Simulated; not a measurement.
The elements of this relaxed trial crystal are hidden behind letters.

```
lattice vectors (Å)
   4.2170    0.0000    0.0000
  -2.1085    3.6521    0.0000
   0.0000    0.0000   20.4866
fractional positions
X 0.0000 0.0000 0.8369
X 0.0000 0.0000 0.1631
X 0.0000 0.0000 0.5000
X 0.0000 0.0000 0.6684
X 0.0000 0.0000 0.3316
Z 0.0000 0.0000 0.0000
Q 0.3333 0.6667 0.7526
Q 0.3333 0.6667 0.0785
Q 0.3333 0.6667 0.4158
Q 0.6667 0.3333 0.9215
Q 0.6667 0.3333 0.2474
Q 0.6667 0.3333 0.5842
```

Level of theory: DFT PBE, scalar-relativistic, plane waves, PAW. Settings of the last relaxation (12-atom cell): 420 eV, 12×12×2 k points, Gaussian smearing of 0.02 eV, no spin polarisation.

- Space group: P-3m1 (No. 164)
- Conventional cell: a = 4.217 Å, c = 20.487 Å
- Volume per atom: 26.29 Å³
- Density: 5.01 g/cm³
- Formation energy: −0.713 eV/atom
- Gap on the 12×12×2 mesh of the 12-atom cell: 0.36 eV

Energies are uncorrected and count from the elements' standard states at the same level.

**Question.** X is an s-block element of period 3, Z is a d-block element of period 4 and Q is a p-block element of period 5. Which elements are they?

**Answer.** X = Mg, Z = Zn, Q = Te, so the formula is Mg5ZnTe6. Density times volume gives a mean mass of 5.01 × 26.29/1.6605 = 79.3 u per atom, and this set has 79.4 u. Around Mg on a site of symmetry 3m lie 6 Te at 2.99 Å, 1 Zn at 3.34 Å and 1 Mg at 3.45 Å; around Zn lie 6 Te at 2.92 Å and 2 Mg at 3.34 Å; around Te on its first site lie 6 Mg at 2.98–2.99 Å; 4 more sites not described. Other sets within the hints have nearly the same mass, so mass alone doesn't settle it; this one was computed.

These runs have no spin–orbit coupling, which can matter for Te. Kohn–Sham gaps at this level usually fall short of measured ones. The missing spin–orbit coupling can work the other way here. Symmetry constrained the relaxation, so the result can be a saddle point. Another cell of Mg5ZnTe6 relaxed alike, in C2, lies 18 meV/atom lower, so this cell isn't the stable form at this level.

Wall time of the runs with 12 atoms in the input, where recorded: PBE single point, 9.3 s; PBE cell relaxation (3 runs), 47 s to 8.8 min each. They ran on one thread of Arm Neoverse V2. Launch command: `dft run input.yaml --threads 1 --pin off --max-ram 2560MiB --backend cpu --events-out ev --progress --plain --runs-dir out`. This isn't a like-for-like benchmark. The hosts were shared, and the program was a development build.
